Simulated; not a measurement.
Input and command of a plane-wave DFT calculation:

```yaml
crystal:
  lattice:
    - [2.8142412136, 1.6248029223, 4.0671875096]
    - [-2.8142412136, 1.6248029223, 4.0671875096]
    - [0.0, -3.2496058445, 4.0671875096]
  atoms:
    - { symbol: Be, position: [0.9721467202, 0.5278532798, 0.75] }
    - { symbol: Be, position: [0.75, 0.9721467202, 0.5278532798] }
    - { symbol: Be, position: [0.5278532798, 0.75, 0.9721467202] }
    - { symbol: Be, position: [0.0278532798, 0.4721467202, 0.25] }
    - { symbol: Be, position: [0.25, 0.0278532798, 0.4721467202] }
    - { symbol: Be, position: [0.4721467202, 0.25, 0.0278532798] }
    - { symbol: Br, position: [0.5, 0.5, 0.5] }
    - { symbol: Br, position: [0.0, 0.0, 0.0] }
basis:
  ecutwfc: 420
kpoints:
  mp_grid: { grid: [12, 12, 12] }
hamiltonian:
  xc: pbe
scf:
  occupations: { method: gaussian, width: 0.1 }
output:
  forces: true
  stress: true
  eigenvalues: true
relax:
  adjacent_minimum: "off"
  f_tol: 0.01
  max_steps: 80
  cell: { stress_tol: 0.05 }
```

```bash
dft run input.yaml --threads 1 --pin off --max-ram 2560MiB --backend cpu --events-out ev --progress --plain --runs-dir out
```

Processor: Arm Neoverse V1, 1 thread, on a host shared with other jobs.

Estimate time, memory and problem size.

About 2.2 min on 1 thread of Arm Neoverse V1, with other jobs on the host, peak memory 0.63 GiB. It solves 21 bands at 189 k points (the mesh reduced by symmetry) with about 2191 plane waves (on the last cell), in 19 SCF iterations over 4 ionic steps.
